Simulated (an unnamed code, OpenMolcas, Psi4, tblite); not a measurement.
# A small benchmark: dipole moment

8 molecules with oxygen; the dipole moment in D, computed less measured. Shapes, held fixed at every level: PBE0-D4/def2-TZVP. No vibrational averaging. Dipoles are compared by magnitude; molecules under 1 D, whose direction can flip, are left out. Programs: unnamed code, OpenMolcas 26.06, Psi4 1.11, tblite 0.8.0. A level may come from different programs for different species; with the same settings they agree closely. Measured values: NIST CCCBDB.

Levels: A = IPEA1-xTB; B = r2SCAN-D4/def2-TZVPP; C = B3LYP/6-31G* (Cartesian functions); D = wB97M-V/def2-TZVPP.

| molecule | measured | A | B | C | D |
| --- | --- | --- | --- | --- | --- |
| NOF (nitrosyl fluoride) | 1.81 | -0.28 | -0.48 | -0.70 | -0.36 |
| CHFO (formyl fluoride) | 2.02 | +0.25 | +0.02 | -0.05 | +0.09 |
| SO2F2 (SMILES O=S(=O)(F)F) | 1.12 | -0.66 | +0.02 | +0.06 | +0.04 |
| C2H3ClO (acetyl chloride) | 2.72 | +0.81 | +0.08 | +0.05 | +0.06 |
| C2H4O (acetaldehyde) | 2.69 | +0.60 | +0.08 | -0.08 | +0.11 |
| C3H3NO (oxazole) | 1.50 | +0.77 | +0.07 | +0.05 | +0.07 |
| C2H6O (SMILES COC) | 1.30 | +0.44 | -0.15 | -0.06 | -0.08 |
| C3H6O (acetone) | 2.88 | +0.88 | +0.09 | -0.09 | +0.11 |

Which level does best on this set, which worst, and which err to one side?


```json
{"level": "IPEA1-xTB", "kind": "semi-empirical", "mean error": "+0.351", "mean absolute error": "0.586", "worst case": "C3H6O"}
{"level": "r2SCAN-D4/def2-TZVPP", "kind": "meta-GGA", "mean error": "-0.034", "mean absolute error": "0.124", "worst case": "NOF"}
{"level": "B3LYP/6-31G* (Cartesian functions)", "kind": "global hybrid", "mean error": "-0.103", "mean absolute error": "0.143", "worst case": "NOF"}
{"level": "wB97M-V/def2-TZVPP", "kind": "range-separated hybrid", "mean error": "+0.005", "mean absolute error": "0.115", "worst case": "NOF"}
```

On this set wB97M-V/def2-TZVPP has the smallest mean absolute error and IPEA1-xTB the largest. IPEA1-xTB is too high in 6 of 8; r2SCAN-D4/def2-TZVPP is too high in 6 of 8; wB97M-V/def2-TZVPP is too high in 6 of 8. All levels miss NOF on one side, which points to its shape or to the tabulated value. The tabulated value of NOF is in doubt (older tables, estimates, or at odds with other calculations) and kept here. Over the 7 molecules whose values aren't doubted the mean absolute errors are A 0.630; B 0.073; C 0.063; D 0.080. The smallest two are near a tie. The set is small.

Wall-clock times: r2SCAN-D4/def2-TZVPP single point in the unnamed code (8 runs, 3 to 10 atoms), 1.1 to 6 s each on 2 to 4 threads; wB97M-V/def2-TZVPP single point in the unnamed code (8 runs, 3 to 10 atoms), 1.6 to 13 s each on 2 to 4 threads; PBE0-D4/def2-TZVP vibrational analysis in the unnamed code (8 runs, 3 to 10 atoms), 5.5 s to 2.3 min each on 2 to 4 threads. They ran on various AMD EPYC, Arm Neoverse and Intel Xeon processors (where recorded). Each time covers all that its run computed. Some hosts were shared with other jobs. The unnamed code was a development build.
